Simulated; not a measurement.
Computed with DFT PBE, scalar-relativistic, plane waves, PAW. Settings: cutoff 420 eV, Γ-centred meshes spaced at most about 0.3 Å⁻¹, and about 0.25 Å⁻¹ or finer for metals (2π included), Gaussian smearing. No spin polarisation.

These are static total energies at zero pressure.

Two relaxed structures of Mg₃CdS₂:

A.

```
Mg Cd S
1.0
     6.67611    0.00000    0.00000
    -3.33805    5.78168    0.00000
     0.00000    0.00000    3.46400
Mg Cd S
3 1 2
Direct
  0.00000 0.50000 0.50000
  0.50000 0.50000 0.50000
  0.50000 0.00000 0.50000
  0.00000 0.00000 0.00000
  0.66667 0.33333 0.00000
  0.33333 0.66667 0.00000
```

B.

```
Mg Cd S
1.0
     6.07575    0.00000    0.00000
    -3.03788    5.26176    0.00000
     0.00000    0.00000   11.57030
Mg Cd S
3 1 2
Direct
  0.83724 0.16276 0.50000
  0.83724 0.67447 0.50000
  0.32553 0.16276 0.50000
  0.00000 0.00000 0.00000
  0.00000 0.00000 0.65087
  0.00000 0.00000 0.34913
```

Question: Which would you expect to be lower, and how large is the difference?

Answer: A is lower, by 0.35 eV/atom. A has space group P6/mmm (No. 191), 22.3 Å³/atom and no gap on its mesh; B has space group P-6m2 (No. 187), 61.6 Å³/atom and a gap of 0.54 eV. Counting S atoms around Cd and Mg (those within 1.25 times the shortest such distance or 1.15 times the sum of covalent radii; the shortest distance is added where it is long for a bond), A has Mg 4, Cd 6 from 3.9 Å and B has Mg 2, Cd 2 from 4.0 Å. Both come from invented guesses. The lowest form computed isn't among them: it has space group P6/mmm (No. 191), 22.1 Å³/atom and lies 58 meV/atom below the best shown.

No dispersion correction is applied, so the spacing and binding between layers, chains or molecules are poorly described (P-6m2), and this can change margins and order among such cells. Kohn–Sham gaps at this level usually fall short of measured ones. Cells relaxed within their symmetry can be saddle points. Some structure types and database cells were kept out of the candidates from the start, so a known form may be missing.
